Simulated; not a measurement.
# Rb₂S₃ single point

The input, for the program (plane waves, PAW):

```yaml
crystal:
  lattice:
    - [3.857499, 5.331559, 0.0]
    - [3.857499, -5.331559, 0.0]
    - [0.0, 0.0, -7.833827]
  atoms:
    - { symbol: Rb, position: [0.0982, 0.9018, 0.0481] }
    - { symbol: Rb, position: [0.9018, 0.0982, 0.5481] }
    - { symbol: S, position: [0.7883, 0.2117, 0.0] }
    - { symbol: S, position: [0.2117, 0.7883, 0.5] }
    - { symbol: S, position: [0.0736, 0.4014, 0.1727] }
    - { symbol: S, position: [0.9264, 0.5986, 0.6727] }
    - { symbol: S, position: [0.5986, 0.9264, 0.1727] }
    - { symbol: S, position: [0.4014, 0.0736, 0.6727] }
    - { symbol: Rb, position: [0.5777, 0.4223, 0.3295] }
    - { symbol: Rb, position: [0.4223, 0.5777, 0.8295] }
  symmetry: { tolerance: 0.0003 }
kpoints:
  mp_grid: { grid: [4, 4, 4], shift: [0, 0, 0] }
  band_path:
    path:
      - [0.0, 0.0, 0.0]
      - [0.5, -0.5, 0.0]
      - [0.61912906, -0.38087094, 0.0]
      - [0.38087094, 0.38087094, 0.0]
      - [0.0, 0.0, 0.0]
      - [0.0, 0.0, -0.5]
      - [0.38087094, 0.38087094, -0.5]
      - [0.61912906, -0.38087094, -0.5]
      - [0.5, -0.5, -0.5]
      - [0.5, -0.5, 0.0]
      - [0.0, 0.0, 0.0]
    npoints: 6
magnetization:
  spin_polarized: false
scf:
  occupations: { method: fermi_dirac }
  lower_state_search: "off"
  max_iter: 200
hamiltonian:
  pseudopotentials: { kind: paw }
  xc: r2scan
basis:
  ecutwfc: 500
  fft_grid_basis: typed
output:
  forces: true
  stress: true
  eigenvalues: true
  bader: true
  populations: true
  elf: true
  write_potential: true
  volumetric_format: npy
  dos:
    e_range: [-12, 8]
    de: 0.05
    projected: { site_lists: { Rb: [Rb], S: [S] } }
checkpoint:
  read: saved_state
```

The run starts from an earlier solution of this cell. 

Output (shortened):

```
Pseudopotentials: kind: paw
Pseudopotential: Rb, paw, valence charge 9, recommended cutoff 500 eV (meta_gga), Rb.paw
Pseudopotential: S, paw, valence charge 6, recommended cutoff 500 eV (meta_gga), S.paw
Functional definition: r2SCAN
  exchange = r2scan_x(k0 = k0, k1 = k1, a1 = a1)
  correlation = r2scan_c
Crystal: 10 atoms, lattice volume = 322.229 Å³
Basis set: ecut = 500 eV, 8137 PW (Γ), exchange–correlation on 192×192×240 points (64 copies of the dense FFT grid, shifted against one another)
Bands: 46, of which v1, the nominal top of the filled ones, is band 36 counted from 1 (35 counted from 0)
Symmetry: 4 space group operations
Space group: Cmc21 (ITA 36), of the structure as read, at distance tolerance 2.1e-3 Å
k-points: 21 of 64 (time reversal used)
Initial density: read from a saved state, or passed on in memory by an earlier SCF of this step, an earlier step, the calling program or the single point that the run made first
Functional: x = r2scan, c = r2scan; τ floored in thin density (d = 2e-4 eV/Å³)
Free energy (F): -18555.2586 eV
Harris-Foulkes:  -18555.2586 eV  (|F-HF|=2.69e-9)
Internal energy: -18555.2555 eV  (E = F + TS)
E sigma→0 (E₀):  -18555.2570 eV
Entropy (-TS):   -0.0031 eV (-0.306 meV/atom)
Fermi energy:    3.8801 eV
--- Per-component energies (eV) ---
  E_band       = -432.8988
  E_kinetic    = 1397.0080
  E_local      = -2995.9898  (includes V_loc(G=0)·N_el)
  E_nonlocal   = 857.9908
  E_hartree    = 795.7372
  E_xc         = -1043.6760
  E_vxc        = -1164.6209  (∫ρ·V_xc dr)
  E_paw        = -14194.8657  (= ΣΔE_a)
  E_vpaw       = -179.3928  (= ΣTr[D̂ρ^β])
  E_aug_tail   = 0.0000  (compensation charges beyond the density's cutoff)
  E_vtau       = 60.6322  (kinetic-family band-sum trace: ∫τ·v_τ [+ j·A + Jᵃ·Aᵃ] dr)
  E_ewald      = -3370.2138
  E_core_change = -1.2463  (= ΣΔE_core)
  E_smearing   = -0.0031  (= −TS)
--- Forces (eV/Å), atoms counted from 1 ---
  atom   1  Rb     0.0000     0.0040     0.0083
  atom   2  Rb     0.0000    -0.0040     0.0083
  atom   3  S      0.0000     0.8642    -2.2724
  atom   4  S      0.0000    -0.8642    -2.2724
  atom   5  S     -1.5026    -0.4204     1.1268
  atom   6  S      1.5026     0.4204     1.1268
  atom   7  S      1.5026    -0.4204     1.1268
  atom   8  S     -1.5026     0.4204     1.1268
  atom   9  Rb     0.0000     0.0668     0.0105
  atom  10  Rb     0.0000    -0.0668     0.0105
--- Stress (GPa, compression-positive) ---
       -6.1304       0.0000       0.0000
        0.0000      -1.2285       0.0000
        0.0000       0.0000      -3.6206
  P = ⅓ Tr σ = -3.6598 GPa (-36.598 kbar)
--- Löwdin populations: 10 sites ---
  site symbol       q [e]
     0     Rb      8.2529
     1     Rb      8.2529
     2      S      6.0682
     3      S      6.0682
     4      S      6.6164
     5      S      6.6164
     6      S      6.6164
     7      S      6.6164
     8     Rb      8.2351
     9     Rb      8.2351
  spilling = 0.0059 (of n_electrons = 72.0000)
--- Bader charges: 10 sites ---
  site symbol  charge [e]  shift [e]
     0     Rb      0.8208     0.0000
     1     Rb      0.8208     0.0000
     2      S     -0.2257     0.0001
     3      S     -0.2257     0.0001
     4      S     -0.7130     0.0000
     5      S     -0.7130     0.0000
     6      S     -0.7130     0.0000
     7      S     -0.7130     0.0000
     8     Rb      0.8309     0.0000
     9     Rb      0.8309     0.0000
```

Origin: a known structure type with other elements, at an estimated volume, so it need not be a known compound. Caveats: atoms or cell far from equilibrium.

Timing: the run behind this (10 atoms in its input) needed 2.1 min on one thread (processor not recorded). The program was a development build.
